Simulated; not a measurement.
The system is TiS.

```xyz
2
Lattice="3.6087 0.0000 0.0000 -1.8043 3.1252 0.0000 0.0000 0.0000 3.5219" Properties=species:S:1:pos:R:3 pbc="T T T"
Ti    0.0000    0.0000    0.0000
S     1.8043    1.0417    1.7609
```

The cell comes from a database or a generator and needn't be the stable form of this composition.

- Program: an electronic-structure code
- Task: relaxation of cell and atoms
- Functional: B3LYP
- Potentials or basis: built-in PAW
- Cutoff: 420 eV (not typed: the program's choice for these potentials)
- k mesh: 5 × 5 × 4
- Occupations: fermi-dirac, width 0.05 eV
- Spin: no spin polarisation

At the start: volume 19.86 Å³/atom.

Question: How do energy, volume and symmetry change on relaxing?

Answer: It ends after 7 steps and the volume is 15.22 Å³/atom (-23.4 %); space group P-6m2 (No. 187, to 0.05 Å).

Step by step:
| step | energy change (eV) | largest force (eV/Å) | volume (Å³) |
| --- | --- | --- | --- |
| 1 | 0.0000 | 0.0000 | 39.72 |
| 2 | -0.5490 | 0.0000 | 34.75 |
| 3 | -0.7539 | 0.0000 | 30.07 |
| 4 | -0.7556 | 0.0000 | 30.54 |
| 5 | -0.7558 | 0.0000 | 30.45 |
| 6 | -0.7558 | 0.0000 | 30.44 |
| 7 | -0.7544 | 0.0000 | 30.44 |

Final structure:
```xyz
2
Lattice="3.3006 0.0000 0.0000 -1.6503 2.8584 0.0000 0.0000 0.0000 3.2265" Properties=species:S:1:pos:R:3 pbc="T T T"
Ti    0.0000    0.0000    0.0000
S     1.6503    0.9528    1.6133
```

Caveat: the k mesh is coarse (spacing up to 0.45 Å⁻¹), so the values aren't converged, least of all with exact exchange; the volume moved by over 15 %; the plane-wave basis is chosen anew once the cell has moved, so the energies of steps on either side of that aren't comparable; the PAW data sets come from PBE, with cores solved anew for the run's functional, which leaves a small shift of forces and pressure.

The B3LYP cell relaxation behind this (2 atoms in its input) took 1.9 min of wall time on one NVIDIA H100 GPU, with 2 threads of AMD EPYC 7R13 (Zen 3). The host was shared with other jobs. The program was a development build.
